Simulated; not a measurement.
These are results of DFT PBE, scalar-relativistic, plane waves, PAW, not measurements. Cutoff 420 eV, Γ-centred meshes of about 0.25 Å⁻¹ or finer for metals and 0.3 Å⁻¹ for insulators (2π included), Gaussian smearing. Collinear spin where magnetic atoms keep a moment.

Temperature and zero-point effects are left out.

Two forms of Sr₄Sc were relaxed alike.

A. (ferromagnetic moments up to 0.6 μB) Space group I4/m (No. 87), tetragonal, a = 9.072 Å, c = 5.659 Å. Around Sr lie 9 Sr at 3.94–4.23 Å and 3 Sc at 3.99–4.06 Å; Sc has 12 Sr at 3.99–4.06 Å.

B. (ferromagnetic moments up to 0.5 μB) Space group P6_3mc (No. 186), hexagonal, a = 7.800 Å, c = 9.464 Å. Sr on a site of symmetry 3m has 1 Sc at 3.40 Å, 3 Sr at 3.88 Å and 6 Sr at 4.21 Å; Sr on a site of symmetry m has 1 Sc at 3.72 Å, 5 Sr at 3.85–3.95 Å, 2 Sr at 4.21 Å and 2 Sc at 4.30 Å; Sc has 1 Sr at 3.40 Å, 3 Sr at 3.72 Å and 6 Sr at 4.30 Å.

Task: Which would you expect to be lower, and how large is the difference?

Result: A is lower, by 148 meV/atom. A has Sr and Sc ordered on fcc sites, space group I4/m (No. 87), 46.6 Å³/atom and no gap on its mesh; B has space group P6_3mc (No. 186), 49.9 Å³/atom and no gap. Counting all near atoms (those within 1.25 times the shortest distance at each site; a plus sign parts nearer from farther groups; a slash parts the counts of unlike sites), A has Sr 12, Sc 12 and B has Sr 1+9/10, Sc 4. The denser one is the lower, and pressure would at first widen the difference. Even the lower one lies +0.24 eV/atom against the reference forms of the elements (uncorrected), so neither is stable at this level. Both come from trial cells of a structure search.

Another magnetic order may lie lower. Cells relaxed within their symmetry can be saddle points.

Wall-clock times, where recorded: PBE cell relaxation (2 runs, 5 to 10 atoms), 6.6 to 17 min each on one thread; PBE phonon run, 13 min on 3 threads. They ran on Arm Neoverse V1. Launch command of the longest: `dft run input.yaml --threads 1 --pin off --max-ram 2560MiB --backend cpu --events-out ev --progress --plain --runs-dir out`. The times give a sense of scale, and aren't a controlled comparison. The hosts were shared, so the times are rough. The program was a development build.
